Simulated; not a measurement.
SiB3: start and end of a relaxation

The cell of SiB3 is invented: 5-, 6-connected net, elements by coordination (P-1, No. 2). The dimensions are guesses.

start.cif

```cif
data_structure
_symmetry_space_group_name_H-M 'P 1'
_symmetry_Int_Tables_number 1
_cell_length_a 2.8574
_cell_length_b 2.8767
_cell_length_c 9.4714
_cell_angle_alpha 97.622
_cell_angle_beta 90.666
_cell_angle_gamma 119.396
_cell_volume 66.96
loop_
_atom_site_label
_atom_site_type_symbol
_atom_site_fract_x
_atom_site_fract_y
_atom_site_fract_z
_atom_site_occupancy
Si1 Si 0.04401 0.60866 0.18627 1
Si2 Si 0.95599 0.39134 0.81373 1
B1 B 0.35780 0.14615 0.93083 1
B2 B 0.40646 0.31609 0.30437 1
B3 B 0.64220 0.85385 0.06917 1
B4 B 0.59354 0.68391 0.69563 1
B5 B 0.82947 0.15843 0.44361 1
B6 B 0.17053 0.84157 0.55639 1
```

Method: DFT PBE, scalar-relativistic, plane waves, PAW. Cutoff 420 eV, Gaussian smearing, Γ-centred meshes. Cell and atoms relax first on a coarse mesh and then on a finer one. In between, the cell is made exact in the group found at 0.06 Å. In metals the finer mesh still leaves noise of several meV/atom or more. The steps can't lower the symmetry of their start. No spin polarisation.

end.cif

```cif
data_structure
_symmetry_space_group_name_H-M 'P 1'
_symmetry_Int_Tables_number 1
_cell_length_a 2.9264
_cell_length_b 2.9264
_cell_length_c 8.5688
_cell_angle_alpha 90.000
_cell_angle_beta 90.000
_cell_angle_gamma 120.000
_cell_volume 63.55
loop_
_atom_site_label
_atom_site_type_symbol
_atom_site_fract_x
_atom_site_fract_y
_atom_site_fract_z
_atom_site_occupancy
Si1 Si 0.00000 0.00000 0.19652 1
Si2 Si 0.00000 0.00000 0.80348 1
B1 B 0.33333 0.66667 0.96878 1
B2 B 0.33333 0.66667 0.35800 1
B3 B 0.66667 0.33333 0.03122 1
B4 B 0.66667 0.33333 0.64200 1
B5 B 0.66667 0.33333 0.44009 1
B6 B 0.33333 0.66667 0.55991 1
```

The symmetry goes from P-1 (No. 2) to P-3m1 (No. 164). The volume per atom shrinks by 5.1 %, from 8.4 to 7.9 Å³. The shortest distance goes from 1.87 Å (B–B) to 1.73 Å (B–B). The energy falls by about 0.80 eV/atom (the start's value is from the coarse mesh). The end is written in a standard setting, so origin, axes and order of atoms can differ from the start's.

- Volume per atom: 7.94 Å³
- Density: 3.16 g/cm³
- Energy over the elements: +0.38 eV/atom
- Gap on the 12×12×6 mesh of the 8-atom cell: 0 eV (a metal)

The zero of energy is the elements' standard structures at the same level; no fitted shifts are applied. The separate elements lie lower, so it is unstable against them.

The last run used Gaussian smearing of 0.10 eV. Symmetry constrained the relaxation, so the result can be a saddle point. In all, the 3 runs took 2.4 min on 1 thread of Arm Neoverse V1, on a shared host.
